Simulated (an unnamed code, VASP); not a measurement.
**LiCl in two plane-wave programs**

One calculation is typed for both programs; each brings its own data sets. How far apart do they land? The cell is taken from a series of runs on this material, whose earlier steps may have relaxed, scaled, displaced or heated it; both programs get it as it stands.

Main program and level: unnamed code; plane waves, with VASP 6.6.1 beside it; LDA.

### 1. Set-up

The cell holds 4 atoms: 2 Cl and 2 Li. Cell: a = 3.410 Å, b = 3.410 Å, c = 28.940 Å, α = 90.0°, β = 90.0°, γ = 90.0°. Vacuum lies along c.

As a file:

```cif
data_structure
_symmetry_space_group_name_H-M 'P 1'
_symmetry_Int_Tables_number 1
_cell_length_a 3.4101
_cell_length_b 3.4101
_cell_length_c 28.9400
_cell_angle_alpha 90.000
_cell_angle_beta 90.000
_cell_angle_gamma 90.000
_cell_volume 336.54
loop_
_atom_site_label
_atom_site_type_symbol
_atom_site_fract_x
_atom_site_fract_y
_atom_site_fract_z
_atom_site_occupancy
Cl1 Cl 0.50000 0.50000 0.22305 1
Cl2 Cl 0.00000 0.00000 0.31496 1
Li3 Li 0.00000 0.00000 0.23200 1
Li4 Li 0.50000 0.50000 0.30601 1
```

### 2. The unnamed code: zone-centre phonons, LDA

The unnamed code runs on its PAW soft_1 files.

Second derivatives magnify differences that forces hide, and they need a tight electronic threshold.

Input file input.yaml:

```yaml
crystal:
  lattice:
    - [2.4113272058, 2.4113272058, 0.0]
    - [-2.4113272058, 2.4113272058, 0.0]
    - [0.0, 0.0, 28.94003068]
  atoms:
    - { symbol: Cl, position: [0.5, 0.5, 0.2230463479] }
    - { symbol: Cl, position: [0.0, 0.0, 0.3149627569] }
    - { symbol: Li, position: [0.0, 0.0, 0.2319956237] }
    - { symbol: Li, position: [0.5, 0.5, 0.3060134811] }
  periodic: [true, true, false]
kpoints:
  mp_grid: { grid: [8, 8, 1] }
hamiltonian:
  xc: lda
  pseudopotentials: { kind: paw, paw: { folder: soft_1 }, xc_functional: pbe }
scf:
  occupations: { method: fixed }
output:
  eigenvalues: true
phonons:
  method: dfpt
  dielectric: true
```

The run is started by

```console
$ dft run input.yaml --threads 8 --pin off --max-ram 16384MiB --backend cpu --events-out ev --progress --plain --runs-dir out
```

Numbers of over 12 decimals in the logs are rounded to 6 here.

The log of the run:

```text
Warning: phonons.dielectric: true without phonons.rigid_motions: the static dielectric tensor ε⁰ will be withheld (ε∞, Z* and the rows of modes are given); for a crystal or a slab, whose only rigid motions are the translations, set phonons.rigid_motions: translations
Warning: crystal.symmetry: narrowed to the stabiliser of the run's FFT grids — unitary ops 16 → 8. A phonons.method: dfpt run fills in the rows of the dynamical matrix that it does not solve by its symmetry operations, which is exact only for operations that map its FFT grids onto themselves: filled in by any other, the frequencies could depend on the order in which like atoms are typed, or, by more than the grids' own error, on where the crystal sits among the grids' points. Excluded: 8 operations. The run can therefore solve more perturbations, solve them on more k-points, or both, and cost more. [rest of the remark cut]
Engine: dft, aarch64-unknown-linux-gnu
Pseudopotentials: kind: paw
Pseudopotential: Cl, paw, valence charge 7, recommended cutoff 420 eV (normal), soft_1/Cl.paw
Pseudopotential: Li, paw, valence charge 3, recommended cutoff 420 eV (normal), soft_1/Li.paw
Functional definition: SPW92
  exchange = slater_x
  correlation = pw_c
Crystal: 4 atoms, lattice volume = 336.544 Å³
Basis set: ecut = 420 eV, 6581 PW (Γ), exchange–correlation on 48×48×400 points (8 copies of the dense FFT grid, shifted against one another)
Bands: 14, of which v1, the nominal top of the filled ones, is band 10 counted from 1 (9 counted from 0)
Symmetry: 16 space group operations
k-points: 21 of 64 (irreducible under 2 space group operations, time reversal used)
Non-local potential: Cl, projectors of the file, l = 0: 2, l = 1: 2, l = 2: 1
Non-local potential: Li, projectors of the file, l = 0: 3, l = 1: 2, l = 2: 1
PAW form: soft (Blöchl's): semilocal exchange-correlation on the pseudo side does not see the compensation charge
PAW frozen core: Cl, regenerated for the run's functional, and the local potential with it (the file was generated under x = pbe(κ = 0.804, μ = 0.219515), c = pbe(β = 0.066725))
PAW one-centre angular grid: Cl, 110 points (default); XC on 64 Gauss nodes
PAW one-centre angular grid: Li, 110 points (default); XC on 64 Gauss nodes
Initial density: superposition of atomic densities (neutral atoms: chi_scale 0, normalization atom)
Initial wavefunctions: pseudopotential atomic-orbital guess
Functional: x = slater, c = lda
SCF iter   1: F=—  HF=-2499.135835 eV  |F-HF|=—  |Δ(HF+E_count)|=         —  Δρ=1.13e-2  dr2=1.41e0  ethr=3.10e-3  ⟨swp⟩=9.0  Hψ=2099  notcnv=0  defer=42
preconditioner: auto → none  [insulator: Δε(μ)=7.100 eV  Ē_g=13.095 eV  n_scr=14 (ndim 8)  ℏωp=8.1 eV  f_vac=0.735  ε∞_Penn≈1.4]
SCF iter   2: F=—  HF=-2498.649223 eV  |F-HF|=—  |Δ(HF+E_count)|=   4.87e-1  Δρ=5.10e-3  dr2=1.26e-1  ethr=3.10e-3  ⟨swp⟩=5.6  Hψ=968  notcnv=0  defer=39
SCF iter   3: F=—  HF=-2498.622765 eV  |F-HF|=—  |Δ(HF+E_count)|=   2.65e-2  Δρ=2.03e-3  dr2=1.77e-2  ethr=6.28e-4  ⟨swp⟩=3.6  Hψ=588  notcnv=0  defer=42
SCF iter   4: F=—  HF=-2498.624362 eV  |F-HF|=—  |Δ(HF+E_count)|=   1.60e-3  Δρ=6.80e-4  dr2=3.45e-3  ethr=8.87e-5  ⟨swp⟩=3.2  Hψ=579  notcnv=0  defer=42
SCF iter   5: F=—  HF=-2498.624263 eV  |F-HF|=—  |Δ(HF+E_count)|=   9.86e-5  Δρ=1.43e-4  dr2=8.65e-5  ethr=1.72e-5  ⟨swp⟩=3.9  Hψ=678  notcnv=0  defer=42
SCF iter   6: F=—  HF=-2498.624317 eV  |F-HF|=—  |Δ(HF+E_count)|=   5.41e-5  Δρ=2.34e-5  dr2=2.79e-6  ethr=4.33e-7  ⟨swp⟩=3.2  Hψ=662  notcnv=0  defer=42
SCF iter   7: F=—  HF=-2498.624318 eV  |F-HF|=—  |Δ(HF+E_count)|=   1.01e-6  Δρ=2.03e-6  dr2=5.74e-8  ethr=1.40e-8  ⟨swp⟩=3.3  Hψ=624  notcnv=0  defer=42
SCF iter   8: F=—  HF=-2498.624296 eV  |F-HF|=—  |Δ(HF+E_count)|=   2.21e-5  Δρ=5.37e-7  dr2=1.15e-9  ethr=2.87e-10  ⟨swp⟩=3.1  Hψ=574  notcnv=0  defer=42
SCF iter   9: F=—  HF=-2498.624296 eV  |F-HF|=—  |Δ(HF+E_count)|=  2.60e-10  Δρ=1.86e-7  dr2=1.01e-10  ethr=1.00e-12  ⟨swp⟩=23.7  Hψ=3825  notcnv=0
SCF iter  10: F=-2498.624296 eV  HF=-2498.624296 eV  |F-HF|=2.09e-11  |Δ(HF+E_count)|=  2.00e-11  Δρ=5.24e-8  dr2=8.91e-12  ethr=1.00e-12  ⟨swp⟩=7.3  Hψ=1482  notcnv=0
SCF 1 converged in 10 iterations: F = -2498.624296 eV  dr2 = 8.91e-12
  greatest PAW one-centre occupation: 1.000 electrons in one spin orbital (limit 2), on the Li atom at site 3 (counted from 0), in its partial waves of l = 0
DFPT response loops at Γ: preconditioner auto → none (the input reference at scf.mixing.eps_inf says where Resta's filter doesn't serve); β = 0.50; Broyden in place of MSR1
SCF converged after 10 iterations
Free energy (F): -2498.624296 eV
Harris-Foulkes:  -2498.624296 eV  (|F-HF|=2.09e-11)
Internal energy: -2498.624296 eV  (E = F + TS)
E sigma→0 (E₀):  -2498.624296 eV
Fermi energy:    -7.255842 eV
--- Per-component energies (eV) ---
  E_band       = -382.693719
  E_kinetic    = 340.761913
  E_local      = -18352.000471  (includes V_loc(G=0)·N_el)
  E_nonlocal   = 27.220365
  E_hartree    = 8949.935849
  E_xc         = -231.922361
  E_vxc        = -257.355683  (∫ρ·V_xc dr)
  E_paw        = -1293.574138  (= ΣΔE_a)
  E_vpaw       = -41.192288  (= ΣTr[D̂ρ^β])
  E_aug_tail   = 0.000759  (compensation charges beyond the density's cutoff)
  E_ewald      = 8060.572804
  E_core_change = 0.380984  (= ΣΔE_core)
  E_smearing   = -0.000000  (= −TS)
  E_closure    = 0.000000  (closes the sum)
  Σ components = -2498.624296   (vs F -2498.624296, Δ=0.00e0)
--- Band table (eV; the first three rows and the last of 21) ---
  k-point 0: bands = [... 6 lower, -8.0585, -7.9635, -7.4651, -7.4651, -1.3048 (-1.3048°), -0.7701 (-0.7706°), 0.3014, 0.4416]
  k-point 1: bands = [... 6 lower, -7.9806, -7.8548, -7.7955, -7.4220, -1.0213 (-1.0213°), -0.6867 (-0.6870°), 0.5156, 0.5963]
  k-point 2: bands = [... 6 lower, -8.5739, -7.7726, -7.7632, -7.3238, -0.6050 (-0.6050°), -0.3567 (-0.3568°), 0.9476, 1.0226]
  k-point 20: bands = [... 6 lower, -9.3327, -9.3327, -8.0600, -8.0600, 0.6424, 0.6424, 1.2435, 1.2435]
  ° read free of the cell's end (the report's vacuum.weakly_bound_levels)
--- Phonons (Γ-DFPT): 8 representative perturbations + reference, on 21 of 64 k-points (Σ response iterations 32) ---
  ASR residual: 4.948e-5 → 0.000e0 eV/Å²; symmetrization residual: 2.271e-6 eV/Å²
  The last average, over the group as it would stand without the narrowing to the FFT grids, took up to 1.113e-7 eV/Å² of the zone centre's force constants
  ASR residual per site (eV/Å²): 4.95e-5 4.90e-5 2.05e-5 2.06e-5
  Γ frequencies (cm⁻¹): 0.00 0.00 0.00 106.48 106.48 168.59 275.03 275.03 280.17 284.67 284.67 377.39
  ε∞ (high-frequency dielectric tensor):
        1.394062    -0.000000     0.000000
       -0.000000     1.394062     0.000000
        0.000000     0.000000     1.131722
  α∞ (the layer's polarisability for a field applied outside it; Å, Gaussian; ε∞ is over the cell's 28.940 Å):
        0.907516    -0.000000     0.000000
       -0.000000     0.907516     0.000000
        0.000000     0.000000     0.303353
  ε⁰ (static dielectric tensor): not given — the deck does not say what the cell's rigid motions are, and on a molecule in a box or a wire the rigid rotations would enter the sum over the modes at Γ. For a crystal or a slab, whose only rigid motions are the translations, set phonons.rigid_motions: translations.
  Born effective charges Z* (e; rows j = field, columns β = displacement):
    site 0:
        -1.19501    0.00000    0.00000
         0.00000   -1.19501    0.00000
         0.00000    0.00000   -0.31466
    site 1:
        -1.19501    0.00000    0.00000
         0.00000   -1.19501    0.00000
         0.00000    0.00000   -0.31466
    site 2:
         1.19501   -0.00000    0.00000
        -0.00000    1.19501    0.00000
         0.00000    0.00000    0.31466
    site 3:
         1.19501   -0.00000    0.00000
        -0.00000    1.19501    0.00000
         0.00000    0.00000    0.31466
  Z* charge neutrality: 5.069e-5 e pre-enforcement
  k-mesh period / interband length: 27.3 Å / 1.32 Å = 20.63 at k = (0.0000, -0.5000, 0.0000), direct gap 7.055 eV — 14 or more, which is no proof of convergence; an axis of the mesh has one division: compare the results on two meshes, or along an axis of vacuum in a longer cell
  optical modes at Γ without the LO–TO term, one row a degenerate level:
      ω (cm⁻¹)  modes    IR ((D/Å)²/amu)
        106.48      2             0.0000
        168.59      1             0.0000
        275.03      2            22.7065
        280.17      1             0.0000
        284.67      2             0.0000
        377.39      1             0.7871
```

The job ended after 15 s (8 threads of Arm Neoverse V1, shared host; peak memory 0.89 GiB).

(Part 1 of 3 ends here.)

[Lines on the potential files, build, host, timing and source positions are cut from VASP's logs without a mark.]

[Logs are printed without paths, hosts, clocks, repeated set-up lines and the standing remarks that a program may print on its own settings, such as how far it seeks lower states.]

[Hosts, paths, dates, database ids (printed as entryN), source tags and the programs' standing remarks are cut or masked in the printed files.]

[VASP runs that did not converge can be left out without a line of their own.]
